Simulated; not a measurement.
# Quadrupolar parameters in WO₂ under strain

The cell is a measured structure from the Crystallography Open Database (COD), relaxed with PBE at fixed cell and then changed (z stretched by 1 %, ions relaxed).

```
W O
1.0
     5.57690    0.00000    0.00000
     0.00000    4.89860    0.00000
    -2.89005    0.00000    4.92037
W O
4 8
Direct
  0.23030 0.99363 0.01374
  0.76970 0.49363 0.48626
  0.76970 0.00637 0.98626
  0.23030 0.50637 0.51374
  0.11301 0.22065 0.23390
  0.88699 0.72065 0.26610
  0.88699 0.77935 0.76610
  0.11301 0.27935 0.73390
  0.39112 0.69984 0.29801
  0.60888 0.19984 0.20199
  0.60888 0.30016 0.70199
  0.39112 0.80016 0.79801
```

Atom numbers follow the list; atoms alike are taken as one site, whose name carries the number of the first.

All values are calculated (DFT, PBE, plane waves and PAW, scalar-relativistic, collinear spin, 420 eV cutoff, Γ-centred 8×8×8 k-points, Fermi–Dirac smearing 0.05 eV), not measured. Start moments as typed (μB): 2 on each W, none on the rest.

Conventions: |V_zz| ≥ |V_yy| ≥ |V_xx|, η = (V_xx − V_yy)/V_zz, C_Q = eQV_zz/h. ν_Q = 3|C_Q|/[2I(2I − 1)].

¹⁷O: I = 5/2, Q = -25.58 mb. Nuclear quadrupole moments: year-2017 set (Pyykkö).

Question: What field gradients does the calculation give at each kind of site?

Answer: 

```csv
site,atoms (order as listed),first shell,C_Q (MHz),η,ν_Q (MHz)
O5,"5, 6, 7, 8",3 W at 1.97–2.02 Å; also 1 W at 3.21 Å,-2.16,0.56,0.323
O9,"9, 10, 11, 12",3 W at 2.01–2.08 Å; also 1 W at 3.34 Å,1.81,0.78,0.272
```

W has no stable isotope with a ground-state quadrupole moment in the table, so these sites are left out.

With no gap above 0.1 eV, as in a metal, the gradients converge slowly in k; expect changes of a tenth or more on a denser mesh. Without spin–orbit coupling the gradients at and beside W can be off by some per cent, at some sites by more. The start moments die out, and the run ends without spin.

The relaxation (3 steps) took 2.5 min of wall time (9.5 min of CPU time) and 2.7 GiB at its peak, on 4 threads of Intel Xeon Platinum 8259CL CPU @ 2.50GHz (Skylake/Cascade Lake) (x86_64; 16 cores open to the job, memory cap 8.0 GiB, no GPU), a shared host with a load of 0.5 a core.
